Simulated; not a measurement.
## H: single run

The input file (plane waves):

```yaml
crystal:
  lattice:
    - [2.61172311, -0.04538847, 0.02207295]
    - [-1.34516862, 2.40940181, 0.02233588]
    - [0.02935886, 0.05125313, 3.6361117]
  atoms:
    - { symbol: H, position: [0.232032, 0.009935, 0.309841], spin: 0.2 }
    - { symbol: H, position: [0.977203, 0.217359, 0.67923], spin: 0.2 }
    - { symbol: H, position: [0.714061, 0.733784, 0.008089], spin: 0.2 }
kpoints:
  mp_grid: { grid: [8, 7, 5], shift: [0.5, 0.5, 0.5] }
magnetization:
  spin_polarized: true
scf:
  occupations: { method: gaussian, width: 0.01 }
  convergence: { dr2_threshold: 1.0e-11 }
hamiltonian:
  pseudopotentials: { kind: paw }
  xc: r2scan
basis:
  ecutwfc: 500
output:
  forces: true
  stress: true
  eigenvalues: true
```

Launch command:

```bash
dft run input.yaml --threads 1 --pin off --max-ram 2560MiB --backend cpu --events-out ev --progress --plain --runs-dir out
```

Origin of the cell: a known structure type with other elements, at an estimated volume, so it need not be a known compound.

Output (shortened):

```
SCF iter   1: F=—  HF=-43.040922 eV  Δρ=1.21e-2  dr2=4.80e-2  dr2_τ=3.67e-4  dr2_m=1.37e-2  M=0.299 μB ∫|m|=0.299 μB
SCF iter   2: F=—  HF=-43.084723 eV  Δρ=9.99e-3  dr2=3.10e-2  dr2_τ=1.48e-4  dr2_m=1.03e-2  M=0.257 μB ∫|m|=0.257 μB  κ⁻¹=1.0e0(r=1)
SCF iter   3: F=—  HF=-43.109627 eV  Δρ=5.29e-3  dr2=5.99e-4  dr2_τ=2.47e-5  dr2_m=5.30e-3  M=0.243 μB ∫|m|=0.243 μB  κ⁻¹=9.9e-3(r=2)
SCF iter   4: F=—  HF=-43.133128 eV  Δρ=2.16e-3  dr2=6.24e-4  dr2_τ=1.22e-5  dr2_m=5.19e-4  M=0.157 μB ∫|m|=0.159 μB  κ⁻¹=7.2e-3(r=3)
SCF iter   5: F=—  HF=-43.137379 eV  Δρ=2.04e-3  dr2=1.38e-4  dr2_τ=9.26e-6  dr2_m=7.15e-4  M=0.073 μB ∫|m|=0.076 μB  κ⁻¹=6.4e-3(r=4)
SCF iter   6: F=—  HF=-43.141470 eV  Δρ=7.64e-4  dr2=6.50e-5  dr2_τ=1.60e-6  dr2_m=9.62e-5  M=0.017 μB ∫|m|=0.023 μB  κ⁻¹=2.9e-3(r=5)
SCF iter   7: F=—  HF=-43.141880 eV  Δρ=8.00e-4  dr2=2.02e-5  dr2_τ=1.48e-6  dr2_m=1.09e-4  M=0.016 μB ∫|m|=0.018 μB  κ⁻¹=4.7e-4(r=6)
SCF iter   8: F=—  HF=-43.142555 eV  Δρ=6.49e-4  dr2=4.58e-5  dr2_τ=8.11e-7  dr2_m=6.81e-5  M=-0.000 μB ∫|m|=0.005 μB  κ⁻¹=3.1e-4(r=7)
SCF iter   9: F=—  HF=-43.142718 eV  Δρ=2.34e-4  dr2=3.16e-5  dr2_τ=1.07e-7  dr2_m=3.74e-6  M=0.000 μB ∫|m|=0.004 μB  κ⁻¹=2.6e-5(r=8)
SCF iter  10: F=—  HF=-43.142719 eV  Δρ=2.31e-4  dr2=3.07e-5  dr2_τ=1.03e-7  dr2_m=3.70e-6  M=0.000 μB ∫|m|=0.004 μB  κ⁻¹=1.7e-8(r=8)
[… 2 lines left out …]
SCF iter  13: F=—  HF=-43.142810 eV  Δρ=9.17e-5  dr2=1.88e-7  dr2_τ=1.78e-8  dr2_m=1.63e-6  M=-0.000 μB ∫|m|=0.001 μB  κ⁻¹=1.1e-6(r=8)
SCF iter  14: F=—  HF=-43.142814 eV  Δρ=1.37e-5  dr2=5.34e-8  dr2_τ=3.74e-10  dr2_m=1.85e-8  M=-0.000 μB ∫|m|=0.000 μB  κ⁻¹=2.1e-6(r=8)
SCF iter  15: F=—  HF=-43.142814 eV  Δρ=1.08e-5  dr2=1.50e-8  dr2_τ=2.34e-10  dr2_m=2.00e-8  M=0.000 μB ∫|m|=0.000 μB  κ⁻¹=2.5e-6(r=8)
SCF iter  16: F=—  HF=-43.142815 eV  Δρ=8.13e-6  dr2=6.83e-9  dr2_τ=1.43e-10  dr2_m=1.23e-8  M=0.000 μB ∫|m|=0.000 μB  κ⁻¹=2.6e-6(r=8)
SCF iter  17: F=—  HF=-43.142815 eV  Δρ=1.52e-6  dr2=3.02e-10  dr2_τ=5.89e-12  dr2_m=3.44e-10  M=-0.000 μB ∫|m|=0.000 μB  κ⁻¹=2.4e-6(r=8)
SCF iter  18: F=—  HF=-43.142815 eV  Δρ=8.47e-7  dr2=2.54e-11  dr2_τ=1.92e-12  dr2_m=1.24e-10  M=-0.000 μB ∫|m|=0.000 μB  κ⁻¹=1.7e-7(r=8)
SCF iter  19: F=—  HF=-43.142815 eV  Δρ=4.51e-7  dr2=6.36e-12  dr2_τ=4.62e-13  dr2_m=3.63e-11  M=-0.000 μB ∫|m|=0.000 μB  κ⁻¹=4.3e-8(r=8)
SCF iter  20: F=—  HF=-43.142815 eV  Δρ=3.00e-7  dr2=1.90e-12  dr2_τ=1.70e-13  dr2_m=1.66e-11  M=-0.000 μB ∫|m|=0.000 μB  κ⁻¹=7.6e-7(r=8)
SCF iter  21: F=—  HF=-43.142815 eV  Δρ=2.04e-7  dr2=1.11e-12  dr2_τ=6.73e-14  dr2_m=7.61e-12  M=0.000 μB ∫|m|=0.000 μB  κ⁻¹=3.3e-7(r=8)
SCF iter  22: F=-43.142815 eV  HF=-43.142815 eV  Δρ=7.40e-8  dr2=2.50e-13  dr2_τ=8.60e-15  dr2_m=9.88e-13  M=0.000 μB ∫|m|=0.000 μB
WARN: the starting moments were not kept: the SCF closed with an absolute magnetisation of 2.7e-6 μB, where they sum to 0.6 μB in size (3 sites). That is at most 0.1 of that sum. Measured as […]
SCF 1 converged in 22 iterations: F = -43.142815 eV  dr2 = 2.50e-13
this state was not tested for a lower state beside it, because the mixer in use, unlike msr1, does not test its closes by its own steps (another_mixer; see scf.mixing.algorithm and scf.lower_state_search)
SCF converged after 22 iterations
Magnetization: 0.0000 μB (1.5000 up, 1.5000 down)
Absolute magnetization: 0.0000 μB (∫|ρ↑−ρ↓|, with the PAW one-centre terms)
Spin contamination: 0.0000 ħ² per cell (⟨S²⟩ above its minimum at these occupations)
Per-site moments (μB) at R_I (Å): [(7.672e-7, 0.672175), (-8.789e-7, 0.675593), (1.845e-7, 0.672175)]
Free energy (F): -43.142815 eV
Harris-Foulkes:  -43.142815 eV  (|F-HF|=5.86e-12)
Internal energy: -43.142815 eV  (E = F + TS)
E sigma→0 (E₀):  -43.142815 eV
Fermi energy:    -2.444761 eV
--- Per-component energies (eV) ---
  E_band       = -17.265134
  E_kinetic    = 29.431255
  E_local      = -25.242847  (includes V_loc(G=0)·N_el)
  E_nonlocal   = 3.073897
  E_hartree    = 2.936662
  E_xc         = -21.876169
  E_vxc        = -30.862550  (∫ρ·V_xc dr)
  E_paw        = -0.882055  (= ΣΔE_a)
  E_vpaw       = -1.167015  (= ΣTr[D̂ρ^β])
  E_aug_tail   = -0.000853  (compensation charges beyond the density's cutoff)
  E_vtau       = 1.629655  (kinetic-family band-sum trace: ∫τ·v_τ [+ j·A + Jᵃ·Aᵃ] dr)
  E_ewald      = -30.582703
  E_smearing   = -0.000000  (= −TS)
  Σ components = -43.142815   (vs F -43.142815, Δ=0.00e0)
--- Forces (eV/Å), atoms counted from 1 ---
  atom   1  H     -1.578292    -0.083873     0.041452
  atom   2  H      0.741924    -1.424365    -0.010642
  atom   3  H      0.836368     1.508237    -0.030811
  max |Σ_I F_I| component: 2.86e-8 eV/Å
--- Stress (GPa, compression-positive) ---
      -15.834271      -0.885048       0.724685
       -0.885048     -15.524619      -0.302705
        0.724685      -0.302705     -28.904216
  P = ⅓ Tr σ = -20.0877 GPa (-200.877 kbar)
```

Caveats: a starting moment was lost; no moments, though an odd count or open d shells may carry them; the k mesh is coarse if the cell is a metal.

Time: 18 s of wall time on 1 CPU thread(s) of a shared host, from the program's own first density.
